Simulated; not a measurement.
Input

```yaml
crystal:
  lattice:
    - [2.733390964, 0.0, 0.0]
    - [-1.366695482, 2.3671860133, 0.0]
    - [0.0, 0.0, 4.851465959]
  atoms:
    - { symbol: Mo, position: [0.3333333333, 0.6666666667, 0.25] }
    - { symbol: Mo, position: [0.6666666667, 0.3333333333, 0.75] }
hamiltonian:
  xc: rpbe
  pseudopotentials:
    kind: paw
    paw:
      Mo: "pseudopotentials/Mo.paw"
basis:
  ecutwfc: 420
  fft_grid_basis: typed
kpoints:
  mp_grid: { grid: [15, 15, 7], shift: [0, 0, 0] }
magnetization:
  spin_polarized: false
scf:
  occupations: { method: fermi_dirac, width: 0.1 }
  lower_state_search: "off"
output:
  stress: true
```

Output

```
Engine: dft, aarch64-unknown-linux-gnu
Pseudopotentials: kind: paw
Pseudopotential: Mo, paw, valence charge 14, recommended cutoff 420 eV (normal) 
Functional definition: RPBE
  parameter kappa = 0.804
  parameter beta = 0.06672455060314922
  exchange = rpbe_x(kappa = kappa, mu = beta*pi^2/3)
  correlation = pbe_c(beta = beta)
Crystal: 2 atoms, lattice volume = 31.391 Å³
Basis set: ecut = 420 eV, 623 PW (Γ)
Bands: 18, of which v1, the nominal top of the filled ones, is band 14 counted from 1 (13 counted from 0)
Symmetry: 24 space group operations
Space group: P63/mmc (ITA 194), of the structure as read, at distance tolerance 3.2e-5 Å
k-points: 108 of 1575
Non-local potential: Mo, projectors of the file, l = 0: 3, l = 1: 2, l = 2: 2, l = 3: 1
PAW form: soft (Blöchl's): semilocal exchange-correlation on the pseudo side does not see the compensation charge
PAW frozen core: Mo, regenerated for the run's functional, and the local potential with it (the file was generated under x = pbe(κ = 0.804, μ = 0.2195149727645171), c = pbe(β = 0.06672455060314922))
PAW one-centre angular grid: Mo, 590 points (default); XC on 64 Gauss nodes
Initial density: superposition of atomic densities (neutral atoms: chi_scale 0, normalization atom), corrected by the library's trained network
Initial wavefunctions: pseudopotential atomic-orbital guess
Functional: x = rpbe, c = pbe(β = 0.06672455060314922)
SCF iter   1: F=—  HF=-9925.197611 eV  |F-HF|=—  |Δ(HF+E_count)|=         —  Δρ=6.48e-3  dr2=1.14e-2  ethr=1.77e-3  ⟨swp⟩=5.1  Hψ=8778  notcnv=0
SCF iter   2: F=—  HF=-9925.195527 eV  |F-HF|=—  |Δ(HF+E_count)|=   2.08e-3  Δρ=3.87e-3  dr2=4.08e-3  ethr=4.07e-5  ⟨swp⟩=1.2  Hψ=2849  notcnv=0
SCF iter   3: F=—  HF=-9925.194721 eV  |F-HF|=—  |Δ(HF+E_count)|=   8.06e-4  Δρ=5.65e-4  dr2=7.01e-5  ethr=1.46e-5  ⟨swp⟩=2.1  Hψ=2655  notcnv=0
SCF iter   4: F=—  HF=-9925.194711 eV  |F-HF|=—  |Δ(HF+E_count)|=   9.35e-6  Δρ=1.23e-4  dr2=2.71e-6  ethr=2.50e-7  ⟨swp⟩=2.4  Hψ=3431  notcnv=0
SCF iter   5: F=—  HF=-9925.194711 eV  |F-HF|=—  |Δ(HF+E_count)|=   3.60e-7  Δρ=3.09e-5  dr2=1.98e-7  ethr=9.67e-9  ⟨swp⟩=2.0  Hψ=3274  notcnv=0
SCF iter   6: F=-9925.194711 eV  HF=-9925.194711 eV  |F-HF|=1.52e-9  |Δ(HF+E_count)|=   2.28e-9  Δρ=4.90e-6  dr2=6.07e-9  ethr=3.57e-10  ⟨swp⟩=4.0  Hψ=6185  notcnv=0
SCF 1 converged in 6 iterations: F = -9925.194711 eV  dr2 = 6.07e-9
SCF converged after 6 iterations
Free energy (F): -9925.194711 eV
Harris-Foulkes:  -9925.194711 eV  (|F-HF|=1.52e-9)
Internal energy: -9925.112181 eV  (E = F + TS)
E sigma→0 (E₀):  -9925.153446 eV
Entropy (-TS):   -0.082530 eV (-41.265 meV/atom)
Fermi energy:    20.787593 eV
--- Per-component energies (eV) ---
  E_band       = -107.170064
  E_kinetic    = 883.924597
  E_local      = -1583.881864  (includes V_loc(G=0)·N_el)
  E_nonlocal   = 284.892296
  E_hartree    = 526.605625
  E_xc         = -367.651505
  E_vxc        = -458.369134  (∫ρ·V_xc dr)
  E_paw        = -6416.535871  (= ΣΔE_a)
  E_vpaw       = -286.949232  (= ΣTr[D̂ρ^β])
  E_aug_tail   = 0.000094  (compensation charges beyond the density's cutoff)
  E_ewald      = -3252.283387
  E_core_change = -0.182165  (= ΣΔE_core)
  E_smearing   = -0.082530  (= −TS)
  E_closure    = -0.000000  (closes the sum)
  Σ components = -9925.194711   (vs F -9925.194711, Δ=0.00e0)
--- Stress (GPa, compression-positive) ---
       10.690977       0.000000      -0.000000
       -0.000000      10.690977      -0.000000
       -0.000000      -0.000000       9.032608
  P = ⅓ Tr σ = 10.1382 GPa (101.382 kbar)
```

Timing: the RPBE equation of state behind this (2 atoms in its input) took 1.5 s of wall time on 2 threads of Arm Neoverse V1. The host was shared with other jobs. The program was a development build.
